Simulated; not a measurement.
All numbers below come from DFT PBE, scalar-relativistic, plane waves, PAW. Cutoff 420 eV, Γ-centred meshes of about 0.25 Å⁻¹ or finer for metals and 0.3 Å⁻¹ for insulators (2π included), Gaussian smearing. Collinear spin where magnetic atoms keep a moment.

Relaxed structures of TiGeRu₄, with energies over the first row. Coordination counts Ru or Ti atoms around Ge (for each partner element, those within 1.25 times its shortest distance or 1.15 times the sum of covalent radii, where it is the nearest in units of that sum or under 1.3).

```csv
#,form,sites,V (Å³/atom),coordination,ΔE (meV/atom),moments
1,P4/mmm,"Ti 1a; Ge 1d; Ru 2h, 2g",14.3,Ge 8,0,no moments
2,P6/mmm,Ti 1b; Ge 1a; Ru 4h,14.7,Ge 14,45,no moments
3,P-6m2,"Ti 1a; Ge 1d; Ru 2h, 2g",14.4,Ge 6,84,no moments
4,P4mm,"Ti 1b; Ge 1a; Ru 1b, 1a, 1b, 1a",14.7,Ge 10,103,ferromagnetic moments up to 0.7 μB
5,P-6m2,"Ti 1b; Ge 1a; Ru 2i, 2h",14.5,Ge 6,129,no moments
```

A further structure, relaxed alike (no moments):

```cif
data_structure
_symmetry_space_group_name_H-M 'P 1'
_symmetry_Int_Tables_number 1
_cell_length_a 2.8363
_cell_length_b 3.8678
_cell_length_c 7.8675
_cell_angle_alpha 90.000
_cell_angle_beta 90.000
_cell_angle_gamma 90.000
_cell_volume 86.31
loop_
_atom_site_label
_atom_site_type_symbol
_atom_site_fract_x
_atom_site_fract_y
_atom_site_fract_z
_atom_site_occupancy
Ti1 Ti 0.00000 0.00000 0.00000 1
Ge1 Ge 0.50000 0.50000 0.50000 1
Ru1 Ru 0.00000 0.00000 0.33019 1
Ru2 Ru 0.00000 0.00000 0.66981 1
Ru3 Ru 0.50000 0.50000 0.17671 1
Ru4 Ru 0.50000 0.50000 0.82329 1
```

Problem. Where does it fall in the ranking, and at what energy?

Solution. It falls between rows 1 and 2, 20 meV/atom above row 1, with space group Pmmm (No. 47) and 14.4 Å³/atom. Counting Ru or Ti atoms around Ge, this cell has Ge 10 and row 1 has Ge 8. Around Ti lie 2 Ru at 2.60 Å, 8 Ru at 2.77 Å and 2 Ti at 2.84 Å; Ge is surrounded by 2 Ru at 2.54 Å, 8 Ru at 2.75 Å and 2 Ge at 2.84 Å; Ru on its first site has 1 Ti at 2.60 Å, 7 Ru at 2.67–2.84 Å and 4 Ge at 2.75 Å; Ru on its second site has 1 Ge at 2.54 Å, 7 Ru at 2.69–2.84 Å and 4 Ti at 2.77 Å.

The k mesh leaves some 4 meV/atom of noise in the energy of each metallic cell. Another magnetic order may lie lower. Trial moments fell under 0.15 μB along the way in P4/mmm, Pmmm, P6/mmm and P-6m2; another start might hold them. With atoms moved at random, row 1 (by 19 meV/atom) fell into a lower structure. Row 2, row 3, row 4, row 5 and the further cell had no clear such test and can be saddle points.

Wall time of the runs, where recorded: PBE single point (5 runs, 6 atoms), 27 to 43 s each on one thread; PBE cell relaxation (6 runs, 6 atoms), 85 s to 7.6 min each on one thread; PBE phonon run, 10 min on 3 threads. They ran on Arm Neoverse V2. Launch command of the longest: `dft run input.yaml --threads 3 --pin off --max-ram 7680MiB --backend cpu --events-out ev --progress --plain --runs-dir out`. The times give a sense of scale, and aren't a controlled comparison. The hosts were shared, so the times are rough. The program was a development build.
